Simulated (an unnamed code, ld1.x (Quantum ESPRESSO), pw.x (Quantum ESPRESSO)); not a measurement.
**Equation-of-state test of one TM potential (silver (Ag))**

- Element: Ag
- Generator: ld1.x (Quantum ESPRESSO) 7.5
- Type: norm-conserving Troullier–Martins (Kleinman–Bylander form)
- Functional: PBE
- Relativity: scalar-relativistic
- Frozen core: [Kr]
- Valence charge: 11
- Reference configuration: 4d10 5s1 5p0
- Partial waves: 5s (bound): rc 2.75 bohr; 5p (bound, empty): rc 4.20 bohr; 4d (bound): rc 1.15 bohr
- Local potential: all-electron potential smoothed inside 3.90 bohr (lloc = -1)
- Core correction: none

Atomic tests: cutoffs needed: 80 Ry and 100 Ry (the cutoffs (Ry, on a coarse ladder) from which the occupation-weighted sum of valence levels, in a spherical-Bessel basis at the reference potential, stays within 10 and 1 mRy of its value at 400 Ry); ghost test: no extra level below or beside the all-electron valence levels (s, p, d, f tested) (spherical-Bessel basis up to 400 Ry, 20 bohr box); configuration tests: 2 of 7 tests not solved or not reliable.

Crystal test: sc Ag in pw.x 7.5, no spin, 12³ k-points, Fermi–Dirac smearing 0.01 Ry, cutoffs 120/480 Ry. The reference is all-electron LAPW (unnamed code) with the same functional, mesh and smearing; V0 and B0 come from Birch–Murnaghan fits to the pressures at five volumes. Errors are pseudo minus all-electron; Δ is the rms difference of the E(V) curves that follow from these fits, minima aligned, over ±6 % about the mean V0. Mesh and smearing are coarse, so the numbers serve the comparison and aren't converged zero-temperature values; the lattice is a test structure that the element need not adopt.

| V (Å³/atom) | P all-electron (GPa) | P pseudo (GPa) |
| --- | --- | --- |
| 19.838 | 3.74 | 17.22 |
| 20.360 | 1.63 | 13.54 |
| 20.882 | -0.15 | 10.41 |
| 21.404 | -1.65 | 7.73 |
| 21.926 | -2.91 | 5.45 |

All-electron: a0 = 2.752 Å (V0 = 20.84 Å³/atom), B0 = 66.2 GPa.

Pseudopotential: mean pressure error (GPa): +10.73. The pressure does not cross zero within the volumes sampled, so no fit is given. The largest radius (4.20 bohr) exceeds half the bond length (2.60 bohr), so the spheres overlap, which is one possible source of error among others. This is a poor potential for the solid. Atomic configuration tests: 2 of 7 tests not solved or not reliable.

Question: At the middle volume, how do free energy and pressure move when the wave cutoff is lowered (ecutrho kept at four times it)?

Answer:

```csv
cutoff (Ry),shift of F (meV/atom),shift of P (GPa)
54,+2663.7,-92.70
72,+235.1,-12.68
96,+2.8,-0.30
```

The run at the middle volume (84 k-points, 6 iterations) took about 26 s on one core of a shared host (Neoverse-V2, 96 threads, 742 GiB, load 72).
